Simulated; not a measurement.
## Two states of RbCrF3

```yaml
crystal:
  lattice:
    - [4.21622, 0.00000, 4.21622]
    - [0.00000, 4.21622, 0.00000]
    - [4.21622, 0.00000, -4.21622]
  atoms:
    - { symbol: Rb, position: [0.00000, 0.00000, 0.00000] }
    - { symbol: Rb, position: [0.50000, 0.00000, 0.50000] }
    - { symbol: F, position: [0.25000, 0.50000, 0.75000] }
    - { symbol: F, position: [0.75000, 0.50000, 0.25000] }
    - { symbol: F, position: [0.00000, 0.00000, 0.50000] }
    - { symbol: F, position: [0.50000, 0.00000, 0.00000] }
    - { symbol: F, position: [0.25000, 0.50000, 0.25000] }
    - { symbol: F, position: [0.75000, 0.50000, 0.75000] }
    - { symbol: Cr, position: [0.00000, 0.50000, 0.50000] }
    - { symbol: Cr, position: [0.50000, 0.50000, 0.00000] }
```

The numbers come from plane-wave PAW DFT: r2SCAN, with U_eff = 5.12 eV on Cr d (all-electron-ortho-atomic projectors), 500 eV, 3×4×3 (shifted by 0.5, 0, 0.5 steps) k points, fermi-dirac occupations (width 0.1 eV). Nothing was relaxed.

State A: Cr9 up, Cr10 up (collinear spin). State B: Cr9 up, Cr10 down (collinear spin).

Compare the two self-consistent states.

State A is lower by 3.8 meV an atom at zero smearing.

```csv
state,free energy (meV/atom),largest moment in a small sphere (μB),net moment (μB/cell),gap on mesh (eV),pressure (GPa),largest force (eV/Å)
A,0.0,3.29,8.00,3.15,1.4,1.27
B,3.8,3.28,0.00,3.52,1.4,1.27
```

Origin: a known structure type with other elements, at an estimated volume, so it need not be a known compound. Caveats: the state breaks the symmetry of the cell; an odd or shifted mesh can miss the band edges, so this level's true gap may be smaller.

Of two timed runs behind this (inputs of 10 atoms), the shorter needed 77 s of wall time and the longer 2.2 min, on 2 threads (processor not recorded). The program was a development build.
